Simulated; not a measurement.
## Is this Pd3PtS8 stable against decomposition?

Level of theory: DFT PBE, scalar-relativistic, plane waves, PAW. Settings: cutoff 420 eV, Γ-centred meshes spaced at most about 0.3 Å⁻¹ (2π included), Gaussian smearing. No spin polarisation.

Formation energies are uncorrected and refer to the elements' standard structures at the same level.

Temperature and zero-point effects are left out. No dispersion correction is applied, so the spacing and binding between layers, chains or molecules are poorly described (Pd3PtS8 P-3m1, PdS2 Pbca, PtS2 P-3m1). These runs have no spin–orbit coupling, which can matter for Pt. The reference form of S is held partly by dispersion forces, which this level lacks.

The competitors are the elements and 9 reference phases of this chemical system (from databases or known types, among them Pd16S7, Pd3S, Pd4S, PdPt, PdPt3, PdS, PdS2, PtS), relaxed at the same level; other known phases may be missing.

The candidate was reached from: Pd and Pt ordered on cadmium iodide sites.

```xyz
12
Lattice="7.1225 0.0000 0.0000 -3.5613 6.1683 0.0000 0.0000 0.0000 6.4135" Properties=species:S:1:pos:R:3 pbc="T T T"
Pd    1.7806    3.0841    0.0000
Pd    3.5613    0.0000    0.0000
Pd   -1.7806    3.0841    0.0000
Pt    0.0000    0.0000    0.0000
S     3.5613    4.1166    5.1771
S     5.3457    1.0259    5.1771
S     0.0000    4.1122    5.1768
S     1.7768    1.0259    5.1771
S     1.7844    5.1424    1.2364
S     3.5613    2.0561    1.2367
S    -1.7844    5.1424    1.2364
S     0.0000    2.0517    1.2364
```

**Question.** Where does it stand against these competitors?

**Answer.** Not stable. Its formation energy is -0.231 eV/atom. The lowest competing mixture at this composition is this:

```tsv
phase	space group	source	share of atoms	ΔE_f (eV/atom)
PdS2	Pbca (No. 61)	Materials Project	0.7500	-0.289
PtS2	P-3m1 (No. 164)	COD	0.2500	-0.374
```

The mixture lies at -0.310 eV/atom, and the candidate lies 79 meV/atom above it (80 meV/atom from unrounded values). The candidate matches no cell in the subsets of the Crystallography Open Database and the Materials Project at hand. It is metastable at best. Checks: no imaginary mode at Γ (other wave vectors untested).
